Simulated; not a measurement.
This SiO₂ structure is the end of a relaxation. The cell was found from a structure generator's guess, not taken from experiment.

The calculation used DFT PBE, scalar-relativistic, plane waves, PAW. Cutoff 420 eV, Γ-centred mesh, Gaussian smearing, no spin polarisation.

```
CELL_PARAMETERS angstrom
-4.41547 4.43492 2.54228
4.41547 -4.43492 2.54228
4.41547 4.43492 -2.54228
ATOMIC_POSITIONS crystal
Si 0.67691 0.67799 0.35551
Si 0.32247 0.32140 0.64449
Si 0.32247 0.67799 0.00108
Si 0.67691 0.32140 0.99892
O 0.58026 0.58122 0.55867
O 0.02256 0.02159 0.44133
O 0.45044 0.66584 0.21540
O 0.65800 0.44707 0.21093
O 0.23614 0.44707 0.78907
O 0.45044 0.23503 0.78460
O 0.02256 0.58122 0.00096
O 0.58026 0.02159 0.99904
```

Formation energies are uncorrected and refer to the elements' standard structures at the same level (O₂ as a molecule).

(1) Find its symmetry and describe it.

(2) What is its formation energy per atom?

(3) Is it a metal?

Results:

(1) Imm2 (No. 44). Conventional cell: a = 8.831 Å, b = 8.870 Å, c = 5.085 Å. Si has 4 O at 1.62–1.63 Å; O on a site of symmetry 1 is surrounded by 2 Si at 1.62–1.63 Å; around O on a site of symmetry m lie 2 Si at 1.63 Å; around O on a second site of symmetry m lie 2 Si at 1.62 Å.

(2) −2.782 eV/atom. Whether it is stable depends on the other phases of the system, which aren't compared here.

(3) No, the gap on the 6×6×6 mesh is 5.52 eV.

The last run used a 6×6×6 mesh for its 12-atom cell and Gaussian smearing of 0.02 eV. Kohn–Sham gaps at this level usually fall short of measured ones. This cell was reached by moving the atoms of another relaxed cell at random and relaxing again, last within the group found; it had no such test of its own.

Wall-clock times with 12 atoms in the input, where recorded: PBE single point, 8.8 s; PBE cell relaxation (2 runs), 49 to 92 s each. They ran on one thread of Intel Xeon Platinum 8259CL (Skylake/Cascade Lake). Launch command: `dft run input.yaml --threads 1 --pin off --max-ram 2560MiB --backend cpu --events-out ev --progress --plain --runs-dir out`. Each time covers all that its run computed. The hosts were shared, so the times are rough. The program was a development build.
